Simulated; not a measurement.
The cell is Al4Sb3N as one 8-atom ordering (R3m) on the zincblende lattice; cell and atoms were relaxed with r2SCAN. The symmetry is R3m (No. 160, trigonal); conventional cell a = 4.099 Å, c = 40.297 Å, 24.43 Å³ an atom. N is surrounded by 4 Al at 1.86–2.41 Å; Sb is surrounded by 4 Al at 2.58–2.64 Å; Sb is surrounded by 4 Al at 2.59–2.65 Å; Sb is surrounded by 4 Al at 2.62–2.64 Å; Al is surrounded by 3 N at 2.41 Å and 1 Sb at 2.64 Å; Al is surrounded by 4 Sb at 2.58–2.65 Å; Al is surrounded by 4 Sb at 2.59–2.64 Å; Al is surrounded by 1 N at 1.86 Å and 3 Sb at 2.62 Å.

The questions ask for values computed with a PAW code on this geometry. (Calculated; non-magnetic; the phase may be known or hypothetical.)

Question: Is there a gap with r2SCAN, and of what kind?

Answer: With r2SCAN the bands overlap by 0.28 eV (counted from 1, band 31 peaks at Γ and band 32 bottoms out at F–Γ (0.75 of the way from F)): no gap.

Question: How does the gap change from r2SCAN to PBE (8×8×8)?

Answer: PBE gives no gap: the lowest nominally empty band dips 0.36 eV below the top of the last filled one (its bottom at F–Γ (0.70 of the way from F), the top at Γ), so the cell is a metal or semimetal at this level.

Question: Estimate the gap with PBE+SOC on 8×8×8.

Answer: PBE+SOC gives no gap: the lowest nominally empty band dips 0.16 eV below the top of the last filled one (its bottom at F–Γ (0.70 of the way from F), the top at T), so the cell is a metal or semimetal at this level. Spin-orbit coupling itself accounts for +0.196 eV.

Only the levels marked +SOC include spin-orbit coupling.

Cost: 5 timed runs behind this (inputs of 8 atoms) took 24 s to 2.7 min of wall time each (median 75 s), on 4 threads of Arm Neoverse V1. For example: PBE band structure, 24 s; r2SCAN single point, 42 s; r2SCAN relaxation, 75 s; PBE relaxation, 2.2 min. The times give a sense of scale, and aren't a controlled comparison. The hosts were shared with other jobs. The program was a development build.
